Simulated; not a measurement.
# Ag started on a Ga site in wurtzite GaN, 96 atoms, charge 0

All numbers come from an electronic-structure code (PAW, plane waves, no spin–orbit coupling) at the single k point (¼, ¼, ¼) without its symmetry partners. The atoms were relaxed with PBEsol in a fixed cell; other functionals are single points on those atoms unless said otherwise. The valence top and gap of the host come from its small cell on a dense mesh, with the band extrema sought between the mesh points, lined up by the mean potential, PBEsol gap 1.87 eV, HSE06 (atoms relaxed with HSE06) gap 3.19 eV.

Relaxed structure:

```
CELL_PARAMETERS angstrom
9.54824 0.00000 0.00000
0.00000 11.02535 0.00000
0.00000 0.00000 10.37124
ATOMIC_POSITIONS crystal
Ga 0.16654 0.08273 0.24966
Ga 0.16653 0.08361 0.74939
Ga 0.00007 0.33341 0.24982
Ga 0.00074 0.33359 0.74927
Ga 0.49995 0.08266 0.24932
Ga 0.50022 0.08381 0.74914
Ga 0.33123 0.33104 0.24589
Ga 0.33293 0.33328 0.75072
Ga 0.16700 0.58301 0.25011
Ga 0.16749 0.58366 0.75004
Ga 0.00026 0.83293 0.24996
Ga 0.00045 0.83327 0.75042
Ga 0.83368 0.08314 0.24971
Ga 0.83415 0.08377 0.74965
Ga 0.66744 0.33195 0.24640
Ga 0.66910 0.33323 0.75190
Ga 0.50044 0.58368 0.24898
Ga 0.50103 0.58755 0.75379
Ga 0.33331 0.83332 0.25025
Ga 0.33348 0.83451 0.75044
Ga 0.83373 0.58315 0.25036
Ga 0.83388 0.58381 0.75041
Ga 0.66736 0.83349 0.25042
Ga 0.66753 0.83485 0.75058
Ga 0.00007 0.16687 0.49912
Ga 0.00044 0.16701 0.99966
Ga 0.33131 0.16345 0.49899
Ga 0.33360 0.16545 0.99862
Ga 0.16676 0.41646 0.49968
Ga 0.16634 0.41718 0.99913
Ga 0.00051 0.66577 0.50024
Ga 0.00054 0.66667 0.00027
Ga 0.66694 0.16400 0.49985
Ga 0.66711 0.16559 0.99925
Ga 0.50042 0.41732 0.99877
Ga 0.33217 0.66861 0.50153
Ga 0.33293 0.66768 0.00086
Ga 0.16523 0.91561 0.50033
Ga 0.16671 0.91688 0.99994
Ga 0.83314 0.41722 0.50052
Ga 0.83455 0.41708 0.99987
Ga 0.66948 0.66961 0.50174
Ga 0.66810 0.66774 0.00101
Ga 0.50023 0.91623 0.49984
Ga 0.50043 0.91673 0.00016
Ga 0.83510 0.91667 0.50036
Ga 0.83418 0.91697 0.00008
N 0.00024 0.16675 0.18791
N 0.00037 0.16720 0.68744
N 0.33349 0.16409 0.18566
N 0.33344 0.16698 0.68757
N 0.16557 0.41726 0.18641
N 0.16751 0.41706 0.68792
N 0.00038 0.66634 0.18849
N 0.00068 0.66670 0.68841
N 0.66671 0.16485 0.18672
N 0.66720 0.16712 0.68803
N 0.49971 0.41628 0.18830
N 0.50189 0.42029 0.70789
N 0.33291 0.66684 0.18859
N 0.33376 0.66790 0.68929
N 0.16665 0.91613 0.18796
N 0.16665 0.91682 0.68842
N 0.83413 0.41707 0.18749
N 0.83407 0.41722 0.68838
N 0.66802 0.66699 0.18871
N 0.66802 0.66834 0.68951
N 0.50039 0.91585 0.18836
N 0.50048 0.91700 0.68810
N 0.83405 0.91649 0.18815
N 0.83445 0.91716 0.68844
N 0.16406 0.08019 0.43773
N 0.16629 0.08317 0.93738
N 0.99929 0.33346 0.43790
N 0.00034 0.33340 0.93728
N 0.49959 0.08255 0.43776
N 0.50042 0.08296 0.93703
N 0.31600 0.32219 0.42885
N 0.33296 0.33290 0.93944
N 0.16751 0.58314 0.43854
N 0.16710 0.58379 0.93799
N 0.99987 0.83171 0.43820
N 0.00028 0.83313 0.93844
N 0.83461 0.08218 0.43785
N 0.83414 0.08331 0.93771
N 0.68088 0.32471 0.43118
N 0.66808 0.33279 0.94037
N 0.50165 0.60005 0.43498
N 0.50046 0.58573 0.94190
N 0.33247 0.83480 0.43839
N 0.33345 0.83400 0.93850
N 0.83342 0.58334 0.43873
N 0.83377 0.58361 0.93840
N 0.66841 0.83580 0.43846
N 0.66732 0.83407 0.93861
Ag 0.49645 0.41616 0.50171
```

Chemical potentials μ are those of reference phases of the elements at zero temperature by the same functional (the usual solids, diamond for C, grey Sn, and the molecules H2, N2, O2, F2, Cl2, Br2 and S8).

| functional | E(defect) − E(host) − Σ nμ + q·E_VBM (eV) | monopole (eV) | alignment (eV) | formation energy at E_F = VBM (eV) | moment (μB) | wall time, shared host |
| --- | --- | --- | --- | --- | --- | --- |
| PBEsol | 5.84 | 0.00 | 0.00 | 5.84 | 2.0 | 24 s on NVIDIA GB300 (relaxation) |
| HSE06 (atoms relaxed with HSE06) | 6.56 | 0.00 | 0.00 | 6.56 | 2.0 | 3.4 min on NVIDIA GB300 (relaxation) |

HSE06 (atoms relaxed with HSE06) one-electron levels near the gap (the ten most localised at most), from the host's valence top:

```tsv
level (eV)	spin	filling	atoms sharing it	element of the atom with most weight
-0.26	down	1.00	59.7	spread
-0.17	down	1.00	59.0	spread
-0.14	up	1.00	32.3	spread
-0.07	up	1.00	46.1	spread
0.17	up	1.00	5.9	N
0.45	down	1.00	6.2	N
1.56	down	0.00	5.5	N
1.61	down	0.00	5.3	N
```

PBEsol tends to spread a hole over several anions where a hybrid would trap it on one, and single points on PBEsol atoms lack that distortion.

All elements are taken at their own reference at once; growth conditions shift these energies, within the limits that competing phases set.

One k point and a cell of this size can leave errors of several tenths of an eV in such numbers.
